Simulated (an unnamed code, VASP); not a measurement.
# Si3S: VASP beside the unnamed code

```
Si S
1.0
     0.00000    3.34828    3.34828
     3.34828    0.00000    3.34828
     3.34828    3.34828    0.00000
Si S
3 1
Cartesian
  3.3483 3.3483 3.3483
  1.6741 1.6741 1.6741
  5.0224 5.0224 5.0224
  0.0000 0.0000 0.0000
```

Alike in both runs: task relaxation of cell and atoms; functional r2SCAN; k mesh 4 × 4 × 4; occupations gaussian, width 0.1 eV; no spin polarisation.

|  | VASP | unnamed code |
| --- | --- | --- |
| version | VASP 6.6.1 | unnamed code |
| potentials or method | VASP PAW PBE potentials, release 64 (Si, S) | scalar-relativistic, plane waves, PAW |
| plane-wave cutoff (eV) | 600 | 500 |
| valence electrons in the cell | 18 | 18 |

VASP gave:

- gap on the k mesh at the Fermi level, each at its own relaxed structure (eV): none
- relaxed volume (Å³/atom): 14.21
- relaxed cell length with the largest relative difference (Å): 4.315
- energy change over the relaxation (meV/atom): -245

Question: Estimate the unnamed code's values.

Answer: gap on the k mesh at the Fermi level, each at its own relaxed structure (eV): none; relaxed volume (Å³/atom): 14.21; relaxed cell length with the largest relative difference (Å): 4.316; energy change over the relaxation (meV/atom): -244.

A gap of «none» marks a metal or a gap that the smearing closes.

Caveats: the k mesh is coarse (spacing up to 0.41 Å⁻¹), so the values aren't converged; the volume moved by over 15 %; the PAW data sets were made with another functional, which shifts forces and pressure a little (VASP).
